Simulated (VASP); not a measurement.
# SnSe (Fm-3m) in VASP: band structure with PBEsol

Aim: the band structure of SnSe with PBEsol.

Program: VASP 6.6.1. These are calculated values, not measurements. Logs are shortened: lines on timing, memory, paths and dates and some standing lists are left out, and cuts for length are marked.

## 1. Starting point

The structure is cubic, space group Fm-3m (No. 225). The conventional cell has a = 5.952 Å, b = 5.952 Å, c = 5.952 Å, α = 90.00°, β = 90.00°, γ = 90.00°. Around Sn (site symmetry m-3m) lie 6 Se at 2.98 Å. Around Se (site symmetry m-3m) lie 6 Sn at 2.98 Å.

The cell was built by a generator and needn't be a form met in nature.

## 2. Band structure, PBEsol

Contents of INCAR:

```
SYSTEM = SnSe
  PREC = Accurate
  ENCUT = 520
  EDIFF = 1E-6
  ISMEAR = 0
  SIGMA = 0.03
  LREAL = .FALSE.
  LASPH = .TRUE.
  NELM = 80
  ALGO = Fast
  ISIF = 2
  LWAVE = .FALSE.
  LCHARG = .FALSE.
  GGA = PS
  NBANDS = 17
  ICORELEVEL = 1
```

Contents of KPOINTS:

```
Automatic mesh
0
G
  10 10 10
  0 0 0
```

Contents of POSCAR:

```
SnSe                                    
1.0
    0.0000000000      2.9758393126      2.9758393126
    2.9758393126      0.0000000000      2.9758393126
    2.9758393126      2.9758393126      0.0000000000
  Sn              Se            
     1     1
Direct
     0.0000000000000000    0.0000000000000000    0.0000000000000000
     0.5000000000000000    0.5000000000000000    0.5000000000000000
```

Contents of KPOINTS_OPT:

```
explicit points
109
Reciprocal
 0.0000000000  0.0000000000  0.0000000000 1
 0.0555555556  0.0000000000  0.0555555556 1
 0.1111111111  0.0000000000  0.1111111111 1
 0.1666666667  0.0000000000  0.1666666667 1
 0.2222222222  0.0000000000  0.2222222222 1
 0.2777777778  0.0000000000  0.2777777778 1
 0.3333333333  0.0000000000  0.3333333333 1
 0.3888888889  0.0000000000  0.3888888889 1
 0.4444444444  0.0000000000  0.4444444444 1
 0.5000000000  0.0000000000  0.5000000000 1
 0.5000000000  0.0000000000  0.5000000000 1
 0.5000000000  0.0277777778  0.5277777778 1
 0.5000000000  0.0555555556  0.5555555556 1
 0.5000000000  0.0833333333  0.5833333333 1
 0.5000000000  0.1111111111  0.6111111111 1
 0.5000000000  0.1388888889  0.6388888889 1
 0.5000000000  0.1666666667  0.6666666667 1
 0.5000000000  0.1944444444  0.6944444444 1
 0.5000000000  0.2222222222  0.7222222222 1
 0.5000000000  0.2500000000  0.7500000000 1
 0.5000000000  0.2500000000  0.7500000000 1
 0.4861111111  0.2638888889  0.7500000000 1
 0.4722222222  0.2777777778  0.7500000000 1
 0.4583333333  0.2916666667  0.7500000000 1
 0.4444444444  0.3055555556  0.7500000000 1
 0.4305555556  0.3194444444  0.7500000000 1
 0.4166666667  0.3333333333  0.7500000000 1
 0.4027777778  0.3472222222  0.7500000000 1
 0.3888888889  0.3611111111  0.7500000000 1
 0.3750000000  0.3750000000  0.7500000000 1
 0.3750000000  0.3750000000  0.7500000000 1
 0.3333333333  0.3333333333  0.6666666667 1
 0.2916666667  0.2916666667  0.5833333333 1
 0.2500000000  0.2500000000  0.5000000000 1
 0.2083333333  0.2083333333  0.4166666667 1
 0.1666666667  0.1666666667  0.3333333333 1
 0.1250000000  0.1250000000  0.2500000000 1
 0.0833333333  0.0833333333  0.1666666667 1
 0.0416666667  0.0416666667  0.0833333333 1
 0.0000000000  0.0000000000  0.0000000000 1
 0.0000000000  0.0000000000  0.0000000000 1
 0.0555555556  0.0555555556  0.0555555556 1
 0.1111111111  0.1111111111  0.1111111111 1
 0.1666666667  0.1666666667  0.1666666667 1
 0.2222222222  0.2222222222  0.2222222222 1
 0.2777777778  0.2777777778  0.2777777778 1
 0.3333333333  0.3333333333  0.3333333333 1
 0.3888888889  0.3888888889  0.3888888889 1
 0.4444444444  0.4444444444  0.4444444444 1
 0.5000000000  0.5000000000  0.5000000000 1
 0.5000000000  0.5000000000  0.5000000000 1
 0.5138888889  0.4722222222  0.5138888889 1
 0.5277777778  0.4444444444  0.5277777778 1
 0.5416666667  0.4166666667  0.5416666667 1
 0.5555555556  0.3888888889  0.5555555556 1
 0.5694444444  0.3611111111  0.5694444444 1
 0.5833333333  0.3333333333  0.5833333333 1
 0.5972222222  0.3055555556  0.5972222222 1
 0.6111111111  0.2777777778  0.6111111111 1
 0.6250000000  0.2500000000  0.6250000000 1
 0.6250000000  0.2500000000  0.6250000000 1
 0.6111111111  0.2500000000  0.6388888889 1
 0.5972222222  0.2500000000  0.6527777778 1
 0.5833333333  0.2500000000  0.6666666667 1
 0.5694444444  0.2500000000  0.6805555556 1
 0.5555555556  0.2500000000  0.6944444444 1
 0.5416666667  0.2500000000  0.7083333333 1
 0.5277777778  0.2500000000  0.7222222222 1
 0.5138888889  0.2500000000  0.7361111111 1
 0.5000000000  0.2500000000  0.7500000000 1
 0.5000000000  0.2500000000  0.7500000000 1
 0.5000000000  0.2777777778  0.7222222222 1
 0.5000000000  0.3055555556  0.6944444444 1
 0.5000000000  0.3333333333  0.6666666667 1
 0.5000000000  0.3611111111  0.6388888889 1
 0.5000000000  0.3888888889  0.6111111111 1
 0.5000000000  0.4166666667  0.5833333333 1
 0.5000000000  0.4444444444  0.5555555556 1
 0.5000000000  0.4722222222  0.5277777778 1
 0.5000000000  0.5000000000  0.5000000000 1
 0.5000000000  0.5000000000  0.5000000000 1
 0.4861111111  0.4861111111  0.5277777778 1
 0.4722222222  0.4722222222  0.5555555556 1
 0.4583333333  0.4583333333  0.5833333333 1
 0.4444444444  0.4444444444  0.6111111111 1
 0.4305555556  0.4305555556  0.6388888889 1
 0.4166666667  0.4166666667  0.6666666667 1
 0.4027777778  0.4027777778  0.6944444444 1
 0.3888888889  0.3888888889  0.7222222222 1
 0.3750000000  0.3750000000  0.7500000000 1
 0.6250000000  0.2500000000  0.6250000000 1
 0.6111111111  0.2222222222  0.6111111111 1
 0.5972222222  0.1944444444  0.5972222222 1
 0.5833333333  0.1666666667  0.5833333333 1
 0.5694444444  0.1388888889  0.5694444444 1
 0.5555555556  0.1111111111  0.5555555556 1
 0.5416666667  0.0833333333  0.5416666667 1
 0.5277777778  0.0555555556  0.5277777778 1
 0.5138888889  0.0277777778  0.5138888889 1
 0.5000000000  0.0000000000  0.5000000000 1
 0.0000000000  0.0000000000  0.0000000000 1
 0.3750000000  0.3750000000  0.7500000000 1
 0.5000000000  0.5000000000  0.5000000000 1
 0.6250000000  0.2500000000  0.6250000000 1
 0.5000000000  0.2500000000  0.7500000000 1
 0.5000000000  0.0000000000  0.5000000000 1
 0.4000000000  0.0000000000  0.4000000000 1
 0.4250000000  0.0000000000  0.4250000000 1
 0.4500000000  0.0000000000  0.4500000000 1
```

Potentials or basis: VASP PAW PBE potentials, release 64 (Sn_d, Se).

Run with:

```sh
> cat potpaw_PBE.64/Sn_d/POTCAR potpaw_PBE.64/Se/POTCAR > POTCAR
> mpirun -np 1 vasp_std > vasp.out
```

OUTCAR:

```text
SYSTEM = SnSe
   PREC = Accurate
   ENCUT = 520
   EDIFF = 1E-6
   ISMEAR = 0
   LREAL = .FALSE.
   LASPH = .TRUE.
   NELM = 80
   ISIF = 2
   GGA = PS

 ion  position               nearest neighbor table
   1  0.000  0.000  0.000-   2 2.98   2 2.98   2 2.98   2 2.98   2 2.98   2 2.98
   2  0.500  0.500  0.500-   1 2.98   1 2.98   1 2.98   1 2.98   1 2.98   1 2.98

  LATTYP: Found a face centered cubic cell.
 ALAT       =     5.9516786252

  Lattice vectors:

 A1 = (   0.0000000000,   2.9758393126,   2.9758393126)
 A2 = (   2.9758393126,   0.0000000000,   2.9758393126)
 A3 = (   2.9758393126,   2.9758393126,   0.0000000000)

Analysis of symmetry for initial positions (statically):
=====================================================================
 Subroutine PRICEL returns:
 Original cell was already a primitive cell.

 Routine SETGRP: Setting up the symmetry group for a
 face centered cubic supercell.

 Subroutine GETGRP returns: Found 48 space group operations
 (whereof 48 operations were pure point group operations)
 out of a pool of 48 trial point group operations.

The static configuration has the point symmetry O_h .

Analysis of symmetry for dynamics (positions and initial velocities):
=====================================================================
 Subroutine PRICEL returns:
 Original cell was already a primitive cell.

 Routine SETGRP: Setting up the symmetry group for a
 face centered cubic supercell.

 Subroutine GETGRP returns: Found 48 space group operations
 (whereof 48 operations were pure point group operations)
 out of a pool of 48 trial point group operations.

The dynamic configuration has the point symmetry O_h .

 Subroutine INISYM returns: Found 48 space group operations
 (whereof 48 operations are pure point group operations),
 and found     1 'primitive' translations

----------------------------------------------------------------------------------------

                                     Primitive cell

  volume of cell :      52.7058

  direct lattice vectors                    reciprocal lattice vectors
     0.000000000  2.975839313  2.975839313    -0.168019825  0.168019825  0.168019825
     2.975839313  0.000000000  2.975839313     0.168019825 -0.168019825  0.168019825
     2.975839313  2.975839313  0.000000000     0.168019825  0.168019825 -0.168019825

  length of vectors
     4.208472315  4.208472315  4.208472315     0.291018873  0.291018873  0.291018873

  position of ions in fractional coordinates (direct lattice)
     0.000000000  0.000000000  0.000000000
     0.500000000  0.500000000  0.500000000

  ion indices of the primitive-cell ions
   primitive index   ion index
                 1           1
                 2           2

----------------------------------------------------------------------------------------

 KPOINTS: Automatic mesh

Automatic generation of k-mesh.
 Grid dimensions read from file:
 generate k-points for:   10   10   10

 Generating k-lattice:

  Cartesian coordinates                     Fractional coordinates (reciprocal lattice)
    -0.016801982  0.016801982  0.016801982     0.100000000  0.000000000  0.000000000
     0.016801982 -0.016801982  0.016801982     0.000000000  0.100000000  0.000000000
     0.016801982  0.016801982 -0.016801982     0.000000000  0.000000000  0.100000000

  Length of vectors
     0.029101887  0.029101887  0.029101887

  Shift w.r.t. Gamma in fractional coordinates (k-lattice)
     0.000000000  0.000000000  0.000000000

 Subroutine IBZKPT returns following result:
 ===========================================

 Found     47 irreducible k-points:

 Following reciprocal coordinates:
            Coordinates               Weight
  0.000000  0.000000  0.000000      1.000000
  0.100000  0.000000  0.000000      8.000000
  0.200000  0.000000  0.000000      8.000000
  0.300000  0.000000  0.000000      8.000000
  0.400000  0.000000  0.000000      8.000000
  0.500000  0.000000  0.000000      4.000000
[... 16 lines left out ...]
  0.300000  0.300000  0.000000      6.000000
  0.400000  0.300000  0.000000     24.000000
 [... further k-points ...]
   k-points           NKPTS =     47   k-points in BZ     NKDIM =     47   number of bands    NBANDS=     17
   number of dos      NEDOS =    301   number of ions     NIONS =      2
   total plane-waves  NPLWV =  32768
   dimension x,y,z NGX =    32 NGY =   32 NGZ =   32
   dimension x,y,z NGXF=    64 NGYF=   64 NGZF=   64
   ions per type =               1   1
   NGX,Y,Z   is equivalent  to a cutoff of  12.64, 12.64, 12.64 a.u.
   NGXF,Y,Z  is equivalent  to a cutoff of  25.28, 25.28, 25.28 a.u.
 SYSTEM =  SnSe
   PREC   = accura    normal or accurate (medium, high low for compatibility)
   ISTART =      0    job   : 0-new  1-cont  2-samecut
   ICHARG =      2    charge: 1-file 2-atom 10-const
   ISPIN  =      1    spin polarized calculation?
   LNONCOLLINEAR =      F non collinear calculations
   LSORBIT =      F    spin-orbit coupling
   LASPH  =      T    aspherical Exc in radial PAW
   ENCUT  =  520.0 eV  38.22 Ry    6.18 a.u.   7.82  7.82  7.82*2*pi/ulx,y,z
   NELM   =     80;   NELMIN=  2; NELMDL= -5     # of ELM steps
   EDIFF  = 0.1E-05   stopping-criterion for ELM
   LREAL  =      F    real-space projection
   EDIFFG = 0.1E-04   stopping-criterion for IOM
   NSW    =      0    number of steps for IOM
   IBRION =     -1    ionic relax: 0-MD 1-quasi-New 2-CG
   NFREE  =      0    steps in history (QN), initial steepest desc. (CG)
   ISIF   =      2    stress and relaxation
   ISYM   =      2    0-nonsym 1-usesym 2-fastsym
   POTIM  = 0.5000    time-step for ionic-motion
   TEBEG  =    0.0;   TEEND  =   0.0 temperature during run
   PSTRESS=    0.0 pullay stress
   NELECT =      20.0000    total number of electrons
   NUPDOWN=      -1.0000    fix difference up-down
   EMIN   =  10.00;   EMAX   =-10.00  energy-range for DOS
   EFERMI =   0.00;   METHOD = LEGACY
   ISMEAR =     0;   SIGMA  =   0.03  broadening in eV -4-tet -1-fermi 0-gaus
   EFERMI_NEDOS =   21; number of points for ismear=-14 and -15
   IALGO  =     68    algorithm
   IMIX   =      4    mixing-type and parameters
     AMIX     =   0.40;   BMIX     =  1.00
     AMIX_MAG =   1.60;   BMIX_MAG =  1.00
  volume/ion in A,a.u.               =      26.35       177.84
  Fermi-wavevector in a.u.,A,eV,Ry     =   1.185219  2.239740 19.112711  1.404745
  Thomas-Fermi vector in A             =   2.321417
   LORBIT       =      0    0 simple, 1 ext, 2 COOP (PROOUT), +10 PAW based schemes
   GGA     = PS    functional components
   LHFCALC =     F    Hartree Fock is set to
   AEXX    =    0.0000 exact exchange contribution
   IVDW    =     0    specifies the selected vdW correction
   LEPSILON=     F    determine dielectric tensor
   LRPA    =     F    only Hartree local field effects (RPA)
 non-spin polarized calculation
 RMM-DIIS sequential band-by-band and
 Gauss-broadening in eV      SIGMA  =   0.03
  energy-cutoff  :      520.00
  volume of cell :       52.71
 maximum number of plane-waves:      1430
   NGX = 15   NGY = 15   NGZ = 15

 number of electron      20.0000007 magnetization

 Free energy of the ion-electron system (eV)
  ---------------------------------------------------
  ext. energy  EPLUGINS =         0.00000000
  ---------------------------------------------------
  free energy    TOTEN  =        -8.97775469 eV

  energy without entropy =       -8.97775469  energy(sigma->0) =       -8.97775469

 the core state eigenenergies are
   1-  1s -28997.2292  2s  -4368.6927  2p  -3920.3191  3s   -834.8814  3p   -688.4296
       3d   -463.1458  4s   -123.7347  4p    -79.5082
   2-  1s -12491.9922  2s  -1595.4952  2p  -1401.8457  3s   -202.1593  3p   -141.6304
       3d    -41.8162

 E-fermi :   5.9432     XC(G=0):  -9.9298

 val. band max:        5.7927793291   @ k =  -0.2000   0.2000   0.0000
 cond. band min:       6.2697926906   @ k =  -0.4000   0.1000   0.0000
 fundamental gap:      0.4770133615
 Fermi energy:         5.9431704058

 k-point     1 :       0.0000    0.0000    0.0000
  band No.  band energies     occupation
      1     -15.6509      2.00000
      2     -15.6509      2.00000
      3     -15.6503      2.00000
      4     -15.6503      2.00000
      5     -15.6503      2.00000
      6      -8.2839      2.00000
[... 9 lines left out ...]
     16      11.5915      0.00000
     17      13.9990      0.00000
[... 443 lines left out ...]
      1     -15.6756      2.00000
      2     -15.6553      2.00000
      3     -15.6454      2.00000
      4     -15.6345      2.00000
      5     -15.6336      2.00000
      6      -7.2662      2.00000
[... 9 lines left out ...]
     16      16.5828      0.00000
     17      17.2728      0.00000

 [... further k-points ...]
[... 5 lines left out ...]
  --------------------------------------------------------------------------------------
  -------------------------------------------------------------------------------------
  Total       -0.0025816     -0.0025816     -0.0025816      0.0000000      0.0000000     -0.0000000
  in kB       -0.0784776     -0.0784776     -0.0784776      0.0000000      0.0000000     -0.0000000
  external PRESSURE =      -0.0784776 kB  Pullay stress =       0.0000000 kB

 VOLUME and BASIS-vectors are now :
 -----------------------------------------------------------------------------
  energy-cutoff  :      520.00
  volume of cell :       52.71
      direct lattice vectors                 reciprocal lattice vectors
     0.000000000  2.975839313  2.975839313    -0.168019825  0.168019825  0.168019825
     2.975839313  0.000000000  2.975839313     0.168019825 -0.168019825  0.168019825
     2.975839313  2.975839313  0.000000000     0.168019825  0.168019825 -0.168019825

 POSITION                                       TOTAL-FORCE (eV/Angst)
 -----------------------------------------------------------------------------------
      0.00000      0.00000      0.00000        -0.000000     -0.000000      0.000000
      2.97584      2.97584      2.97584         0.000000      0.000000     -0.000000
 -----------------------------------------------------------------------------------
    total drift:                                0.000000     -0.000000     -0.000000

  FREE ENERGIE OF THE ION-ELECTRON SYSTEM (eV)
  ---------------------------------------------------
  free  energy   TOTEN  =        -8.9777546900 eV

  energy  without entropy=       -8.9777546900  energy(sigma->0) =       -8.97775469
```

It took 2.1 min on 1 thread of Intel Xeon Platinum 8259CL at 2.50GHz (Skylake/Cascade Lake), shared host; peak memory 0.22 GiB.

What came out:

| Property | Result |
| --- | --- |
| Free energy | -8.9778 eV |
| Pressure | 0.0 GPa |
| Band gap along the path | 0.17 eV, direct |

Levels at the corners of the path, in eV from the valence-band top:
```tsv
point	band 8	band 9	band 10	band 11	band 12	band 13
Γ	-2.36	-2.36	-2.36	4.34	4.34	4.34
X	-5.82	-3.89	-3.89	2.73	5.44	5.44
X	-5.82	-3.89	-3.89	2.73	5.44	5.44
W	-5.02	-5.02	-0.87	1.40	4.70	4.70
W	-5.02	-5.02	-0.87	1.40	4.70	4.70
K	-5.39	-3.39	-2.63	3.18	3.61	5.16
K	-5.39	-3.39	-2.63	3.18	3.61	5.16
Γ	-2.36	-2.36	-2.36	4.34	4.34	4.34
Γ	-2.36	-2.36	-2.36	4.34	4.34	4.34
L	-2.10	-2.10	-0.19	0.62	1.11	1.11
L	-2.10	-2.10	-0.19	0.62	1.11	1.11
U	-5.39	-3.39	-2.63	3.18	3.61	5.16
U	-5.39	-3.39	-2.63	3.18	3.61	5.16
W	-5.02	-5.02	-0.87	1.40	4.70	4.70
W	-5.02	-5.02	-0.87	1.40	4.70	4.70
L	-2.10	-2.10	-0.19	0.62	1.11	1.11
L	-2.10	-2.10	-0.19	0.62	1.11	1.11
K	-5.39	-3.39	-2.63	3.18	3.61	5.16
U	-5.39	-3.39	-2.63	3.18	3.61	5.16
X	-5.82	-3.89	-3.89	2.73	5.44	5.44
```

Core levels (eV, on the scale of the bands):
```
atom                                                                                     levels
1 Sn  1s -28997.2, 2s -4368.7, 2p -3920.3, 3s -834.9, 3p -688.4, 3d -463.1, 4s -123.7, 4p -79.5
2 Se                        1s -12492.0, 2s -1595.5, 2p -1401.8, 3s -202.2, 3p -141.6, 3d -41.8
```

Caveat: the PAW data sets were made with another functional, which shifts forces and pressure a little; spin-orbit coupling is left out, which moves the levels of the heavy elements.
